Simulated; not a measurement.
## CdO: changes ranked by their effect on the pressure

```
CELL_PARAMETERS angstrom
0.00000 2.56708 2.56708
2.56708 0.00000 2.56708
2.56708 2.56708 0.00000
ATOMIC_POSITIONS crystal
Cd 0.00000 0.00000 0.00000
O 0.25000 0.25000 0.25000
```

Atom numbers follow the list: Cd1, O2.

The cell was built from the zincblende type and relaxed in the same program, and has space group F-43m; it needn't be a known or the stable phase.

Level of theory: DFT, PBE, all-electron LAPW, scalar-relativistic.

Sampling and basis: a Γ-centred 13×13×13 k mesh, Fermi–Dirac smearing of 0.05 eV, basis error target 0.5 meV/atom, no spin polarisation.

In this reference run the pressure is 0.1 GPa (positive in compression). Each change below is made alone, on the same k mesh, with fractional coordinates held unless an atom is moved; x, y and z are the Cartesian axes.

Task: One change shifts the pressure by -2.2 GPa. Which?
A. functional pbesol
B. no relativity
C. volume scaled by 1.025
D. functional lda
E. z strained by -1.5 % at fixed volume
F. volume scaled by 0.975

Result: C. The others give: volume scaled by 0.975, +2.5 GPa; z strained by -1.5 % at fixed volume, 0.0 GPa; functional lda, -8.4 GPa; functional pbesol, -4.6 GPa; no relativity, +2.0 GPa.

Timing: 7 timed runs behind this (inputs of 2 atoms) took 34 to 91 s of wall time each (median 35 s), on one thread of Arm Neoverse V1 or Arm Neoverse V2. Launch command: `dft run input.yaml --threads 1 --pin off --max-ram 2048MiB --backend cpu --events-out ev --progress --plain --runs-dir out`. The hosts were shared, so the times are rough. The program was a development build.
